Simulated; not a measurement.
Theory: DFT PBE, scalar-relativistic, plane waves, PAW. Cutoff 420 eV, Γ-centred meshes of about 0.25 Å⁻¹ or finer for metals and 0.3 Å⁻¹ for insulators (2π included), Gaussian smearing. No spin polarisation.

All energies are static (0 K, no zero-point motion).

Compare these two cells of Nb2SnB2O, each relaxed at this level.

1.

Space group I4/mmm (No. 139). a = 4.383 Å, b = 4.383 Å, c = 9.769 Å, α = 90.00°, β = 90.00°, γ = 90.00°
```tsv
atom	site	symmetry	x	y	z
Nb	4e	4mm	0.5000	0.5000	0.2014
Sn	2a	4/mmm	0.0000	0.0000	0.0000
B	4d	-4m2	0.0000	0.5000	0.2500
O	2b	4/mmm	0.5000	0.5000	0.0000
```

2.

Space group P-3m1 (No. 164). a = 3.358 Å, b = 3.358 Å, c = 9.473 Å, α = 90.00°, β = 90.00°, γ = 120.00°
```
atom  site  symmetry       x       y       z
  Nb    2c       3m. 0.0000  0.0000  0.2968
  Sn    1a      -3m. 0.0000  0.0000  0.0000
   B    2d       3m. 0.3333  0.6667  0.1736
   O    1b      -3m. 0.0000  0.0000  0.5000
```

Task: Which form is favoured at zero pressure, and by what margin per atom?

Result: Cell 1 is lower, by 163 meV/atom. Cell 1 has space group I4/mmm (No. 139), 15.6 Å³/atom and no gap on its mesh; cell 2 has space group P-3m1 (No. 164), 15.4 Å³/atom and no gap. In cell 1, Nb is surrounded by 1 O at 1.97 Å, 4 B at 2.24 Å and 1 Sn at 2.92 Å; around Sn lie 2 Nb at 2.92 Å, 4 O at 3.10 Å and 8 B at 3.28 Å; B is surrounded by 4 Nb at 2.24 Å, 4 B at 3.10 Å, 4 O at 3.28 Å and 4 Sn at 3.28 Å; around O lie 2 Nb at 1.97 Å and 4 Sn at 3.10 Å. In cell 2, Nb has 1 O at 1.93 Å, 3 B at 2.26 Å and 1 Sn at 2.81 Å; Sn has 6 B at 2.54 Å and 2 Nb at 2.81 Å; around B lie 3 Nb at 2.26 Å and 3 Sn at 2.54 Å; around O lie 2 Nb at 1.93 Å. Both come from trial cells of a structure search, whose lowest cell (Cmcm, 15.0 Å³/atom) lies 32 meV/atom below the lower of the two.

A magnetic state wasn't ruled out in cells without spin, among them P-3m1. With atoms moved at random, cell 1 (by 32 meV/atom) fell into a lower structure. Cell 2 had no clear such test and can be a saddle point. Some structure types and database cells were kept out of the candidates from the start, so a known form may be missing.

Wall-clock times, where recorded: PBE cell relaxation (3 runs, 6 to 12 atoms), 70 s to 5.1 min each on one thread; PBE phonon run, 19 min on 3 threads. They ran on Arm Neoverse V1. Launch command of the longest: `dft run input.yaml --threads 3 --pin off --max-ram 7680MiB --backend cpu --events-out ev --progress --plain --runs-dir out`. This isn't a like-for-like benchmark. The hosts were shared, and the program was a development build.
